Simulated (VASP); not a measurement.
**MgSe: relaxation of the atoms with PBE**

MgSe, a slab with vacuum:

```
CELL_PARAMETERS angstrom
3.89217 0.00000 0.00000
0.00000 3.89217 0.00000
0.00000 0.00000 22.25654
ATOMIC_POSITIONS crystal
Mg 0.00000 0.00000 0.31451
Mg 0.50000 0.50000 0.43817
Mg 0.00000 0.00000 0.56183
Mg 0.50000 0.50000 0.68549
Se 0.50000 0.50000 0.31451
Se 0.00000 0.00000 0.43817
Se 0.50000 0.50000 0.56183
Se 0.00000 0.00000 0.68549
```

The cell was built by a generator and needn't be a form met in nature.

- Program: VASP 6.6.1
- Task: relaxation of the atoms
- Functional: PBE
- Potentials or basis: VASP PAW PBE potentials, release 64 (Mg, Se)
- Cutoff: 520 eV
- k mesh: 7 × 7 × 1
- Occupations: gaussian, width 0.03 eV
- Spin: no spin polarisation
- Dipole correction: yes
- Further INCAR settings: ALGO = Normal; EDIFF = 1e-07; IBRION = 2; EDIFFG = -0.01; NSW = 90

```
Energy gained by relaxing    : 22.0 meV/atom
Ionic steps                  : 9
Largest force after relaxing : 0.010 eV/Å
Band gap on the k mesh       : 2.18 eV, indirect (least direct gap 2.25 eV)
```

Forces in eV/Å, atoms in the order of the input:
```
Mg   0.000  0.000 -0.008
Mg   0.000  0.000  0.001
Mg   0.000  0.000 -0.001
Mg   0.000  0.000  0.008
Se   0.000  0.000  0.008
Se   0.000  0.000 -0.010
Se   0.000  0.000  0.010
Se   0.000  0.000 -0.008
```

The path:
| step | energy change (eV) | largest force (eV/Å) | pressure (GPa) |
| --- | --- | --- | --- |
| 1 | 0.0000 | 0.5898 | -0.87 |
| 2 | -0.0505 | 0.4642 | -0.88 |
| 3 | -0.1207 | 0.3073 | -0.88 |
| 4 | -0.1446 | 0.2402 | -0.89 |
| 5 | -0.1677 | 0.1605 | -0.94 |
| 6 | -0.1753 | 0.0613 | -0.86 |
| 7 | -0.1759 | 0.0252 | -0.83 |
| 8 | -0.1759 | 0.0226 | -0.83 |
| 9 | -0.1761 | 0.0099 | -0.83 |

Final structure:
```cif
data_structure
_symmetry_space_group_name_H-M 'P 1'
_symmetry_Int_Tables_number 1
_cell_length_a 3.8922
_cell_length_b 3.8922
_cell_length_c 22.2565
_cell_angle_alpha 90.000
_cell_angle_beta 90.000
_cell_angle_gamma 90.000
_cell_volume 337.16
loop_
_atom_site_label
_atom_site_type_symbol
_atom_site_fract_x
_atom_site_fract_y
_atom_site_fract_z
_atom_site_occupancy
Mg1 Mg 0.00000 0.00000 0.32274 1
Mg2 Mg 0.50000 0.50000 0.43224 1
Mg3 Mg 0.00000 0.00000 0.56776 1
Mg4 Mg 0.50000 0.50000 0.67726 1
Se1 Se 0.50000 0.50000 0.30924 1
Se2 Se 0.00000 0.00000 0.44086 1
Se3 Se 0.50000 0.50000 0.55914 1
Se4 Se 0.00000 0.00000 0.69076 1
```

Levels at points of the mesh, in eV from the valence-band top:
```
           k point  band 14  band 15  band 16  band 17  band 18  band 19
(0.00, 0.00, 0.00)    -0.41    -0.01    -0.01     2.24     2.25     3.21
```

Wall time 4.1 min on 2 MPI ranks on Intel(R) Xeon(R) Platinum 8559C (Emerald Rapids), with other jobs on the host, peak memory 0.42 GiB a rank.

Expect the measured gap to be larger: semilocal functionals such as PBE lack the derivative discontinuity.
